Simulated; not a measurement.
**Formation energy of CaMg₂ (C15 type)**

```yaml
crystal:
  lattice:
    - [0.00000, 4.39370, 4.39370]
    - [4.39370, 0.00000, 4.39370]
    - [4.39370, 4.39370, 0.00000]
  atoms:
    - { symbol: Ca, position: [0.12500, 0.12500, 0.12500] }
    - { symbol: Ca, position: [0.87500, 0.87500, 0.87500] }
    - { symbol: Mg, position: [0.50000, 0.50000, 0.50000] }
    - { symbol: Mg, position: [0.50000, 0.50000, 0.00000] }
    - { symbol: Mg, position: [0.50000, 0.00000, 0.50000] }
    - { symbol: Mg, position: [0.00000, 0.50000, 0.50000] }
```

The cell comes from a relaxation on PAW files under the same functional, begun from a prototype that needn't be the stable phase.

Level of theory: DFT with r²SCAN, scalar-relativistic, in the program; a Γ-centred 7×7×7 k mesh, Fermi–Dirac smearing of 0.05 eV, no spin polarisation. LAPW: all electrons, basis error target 1 meV/atom; PAW: frozen-core files, cutoff 500 eV.

The elements are taken as Ca fcc, Mg hcp, each relaxed on PAW files under the same functional and computed by the same method as the compound; zero-point and thermal terms are left out.

The PAW files were made under PBE.

Problem. What is the formation energy by LAPW, and how far do the other methods lie from it?

Solution. -0.131 eV/atom; PAW 0.0 meV/atom. The compound is bound against these elements; other compounds of the system weren't compared.

Problem. Give the LAPW value for one formula unit in kJ/mol.

Solution. -0.131 eV/atom × 3 atoms × 96.485 kJ/(mol·eV) = -37.9 kJ/mol, at zero temperature and without zero-point motion.

Problem. What Bader charges does the PAW density give?

Solution. Ca1 +1.25 e, Mg3 -0.63 e.

Time and hardware: of two timed runs behind this (inputs of 6 atoms), the shorter needed 14 s of wall time and the longer 19 s, on 2 threads of Arm Neoverse V2. Launch command: `dft run input.yaml --threads 2 --pin off --max-ram 5120MiB --backend cpu --events-out ev --progress --plain --runs-dir out`. The hosts were shared, and the program was a development build.
